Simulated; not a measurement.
Relaxing Ba2As3

Computed with an electronic-structure code, DFT PBE, scalar-relativistic, plane waves, PAW. Cutoff 420 eV, Γ-centred k mesh, Gaussian smearing, no spin polarisation in the final step.

Ba2As3 was placed on the sites of a reported Mg3P2 cell (Pn-3m, No. 224), with Ba in place of P, As in place of Mg, at a guessed volume.

```
Ba As
1.0
     6.81130    0.00000    0.00000
     0.00000    6.81130    0.00000
     0.00000    0.00000    6.81130
Ba As
4 6
Direct
  0.25000 0.25000 0.25000
  0.25000 0.75000 0.75000
  0.75000 0.75000 0.25000
  0.75000 0.25000 0.75000
  0.00000 0.50000 0.50000
  0.00000 0.50000 0.00000
  0.50000 0.00000 0.50000
  0.00000 0.00000 0.50000
  0.50000 0.00000 0.00000
  0.50000 0.50000 0.00000
```

Cell and atoms relax at zero pressure; the relaxation can't lower the symmetry of the start. After a coarse first stage the cell is made exact in the group found at 0.06 Å.

Energies over the elements count from the elements' standard structures at the same level, with no empirical corrections.

Task: Describe the relaxed structure.

Result: It keeps Pn-3m (No. 224). Conventional cell: a = 7.422 Å. Ba has 6 As at 3.21 Å; As has 4 Ba at 3.21 Å and 4 As at 3.71 Å.

Space group Pn-3m:1 (No. 224). a = 7.422 Å, b = 7.422 Å, c = 7.422 Å, α = 90.00°, β = 90.00°, γ = 90.00°
```csv
atom,site,symmetry,x,y,z
Ba,4b,.-3m,0.2500,0.2500,0.2500
As,6d,-42.m,0.0000,0.5000,0.5000
```

Task: What are its volume, energy, density and gap?

Result: The volume per atom is 40.88 Å³ and the density is 4.06 g/cm³. The energy over the elements is -0.21 eV/atom and the gap on the 6×6×6 mesh is 0 eV (a metal).

The final run used a 6×6×6 mesh on its 10-atom cell and 0.10 eV smearing. The k mesh leaves about 4 meV/atom of noise in metals. Symmetry constrained the relaxation, so the result can be a saddle point. The steps took of the order of 4 core-minutes in all.